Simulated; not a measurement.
Electrostatic potentials at the F nuclei in TlF3

Cell: an entry of the Crystallography Open Database (COD), its atoms then relaxed with PBE in this cell.

Space group Pnma (No. 62); a = 5.8250, b = 7.0240, c = 4.8510 Å.

| site | Wyckoff | site symmetry | x | y | z |
| --- | --- | --- | --- | --- | --- |
| Tl | 4c | .m. | 0.3719 | 0.2500 | 0.0372 |
| F5 | 4c | .m. | 0.5277 | 0.2500 | 0.6224 |
| F9 | 8d | 1 | 0.1673 | 0.0660 | 0.3430 |

One atom of each set is listed.

All values are calculated (DFT, r2SCAN, plane waves and PAW, scalar-relativistic, 500 eV cutoff, Γ-centred 4×3×4 k-points, Fermi–Dirac smearing 0.02 eV), not measured.

The potential at a nucleus is that of all electrons and the other nuclei. A higher potential binds the core electrons more strongly, so differences between sites of one element are the initial-state part of core-level shifts.

Question: Rank the F sites by the potential at the nucleus, lowest first, and give each against the lowest.
A. F5: 2 Tl at 2.15–2.21 Å, angle 135°; also 1 Tl at 2.98 Å
B. F9: 3 Tl at 2.23–2.42 Å

Answer: A (0.00 V), B (0.16 V).

The run behind this (16 atoms in its input) took 23 s of wall time on one thread of AMD EPYC 9R45 (Zen 5). Command: `dft run input.yaml --threads 1 --pin off --max-ram 2560MiB --backend cpu --events-out ev --progress --plain --runs-dir out`. The host was shared, and the program was a development build.
